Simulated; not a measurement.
Computed with DFT PBE, scalar-relativistic, plane waves, PAW. Settings: cutoff 420 eV, Γ-centred meshes spaced at most about 0.3 Å⁻¹, and about 0.25 Å⁻¹ or finer for metals (2π included), Gaussian smearing. No spin polarisation.

Each guess is relaxed in cell and atoms at zero pressure, on a coarse mesh first where it starts far from rest and then on a converged one. The steps can't lower the symmetry of the start, but it can rise. Energies are static (0 K, no zero-point motion).

Two unrelaxed guesses for Al3B2As:

Guess 1.

```cif
data_structure
_symmetry_space_group_name_H-M 'I4/mmm'
_symmetry_Int_Tables_number 139
_cell_length_a 3.8037
_cell_length_b 3.8037
_cell_length_c 9.6428
_cell_angle_alpha 90.000
_cell_angle_beta 90.000
_cell_angle_gamma 90.000
_cell_volume 139.51
loop_
_atom_site_label
_atom_site_type_symbol
_atom_site_symmetry_multiplicity
_atom_site_Wyckoff_symbol
_atom_site_fract_x
_atom_site_fract_y
_atom_site_fract_z
_atom_site_occupancy
Al1 Al 4 d 0.00000 0.50000 0.25000 1
Al2 Al 2 b 0.50000 0.50000 0.00000 1
B1 B 4 e 0.50000 0.50000 0.19071 1
As1 As 2 a 0.00000 0.00000 0.00000 1
```

Guess 2.

```cif
data_structure
_symmetry_space_group_name_H-M 'P-62m'
_symmetry_Int_Tables_number 189
_cell_length_a 4.8585
_cell_length_b 4.8585
_cell_length_c 4.4148
_cell_angle_alpha 90.000
_cell_angle_beta 90.000
_cell_angle_gamma 120.000
_cell_volume 90.25
loop_
_atom_site_label
_atom_site_type_symbol
_atom_site_symmetry_multiplicity
_atom_site_Wyckoff_symbol
_atom_site_fract_x
_atom_site_fract_y
_atom_site_fract_z
_atom_site_occupancy
Al1 Al 3 g 0.76962 0.00000 0.50000 1
B1 B 2 d 0.33333 0.66667 0.50000 1
As1 As 1 a 0.00000 0.00000 0.00000 1
```

Question: Do they relax into the same structure? If not, which is lower?

Answer: No. Guess 1 ends lower, by 159 meV/atom. Guess 1: I4/mmm at 11.6 Å³/atom → I4/mmm at 15.6 Å³/atom; Guess 2: P-62m at 15.0 Å³/atom → P-62m at 17.2 Å³/atom. Counting Al or B atoms around As (for each partner element, those within 1.25 times its shortest distance or 1.15 times the sum of covalent radii, where it is the nearest in units of that sum or under 1.3), the end of guess 1 has As 4 and the end of guess 2 has As 6. End of guess 1. Conventional cell: a = 3.837 Å, c = 12.693 Å. Al on a site of symmetry -4m2 is surrounded by 4 B at 2.19 Å and 4 Al at 2.71 Å; around B lie 5 Al at 2.12–2.19 Å; around As lie 4 Al at 2.71 Å; 1 more site not described. End of guess 2. Conventional cell: a = 6.507 Å, c = 2.817 Å. Al has 2 B at 2.10 Å and 2 As at 2.71 Å; B is surrounded by 3 Al at 2.10 Å; As has 6 Al at 2.71 Å and 2 As at 2.82 Å.

Cells without such a test can be saddle points. Shaken at random and relaxed again, the end of guess 1 falls into a cell with space group C2 (No. 5), 0.34 eV/atom lower and the lowest form computed, so it is a saddle point or a shallow minimum. Even the lowest of the cells shown lies +0.43 eV/atom against the elements. Some candidate types were left out of the draw beforehand, so a known form may be missing.
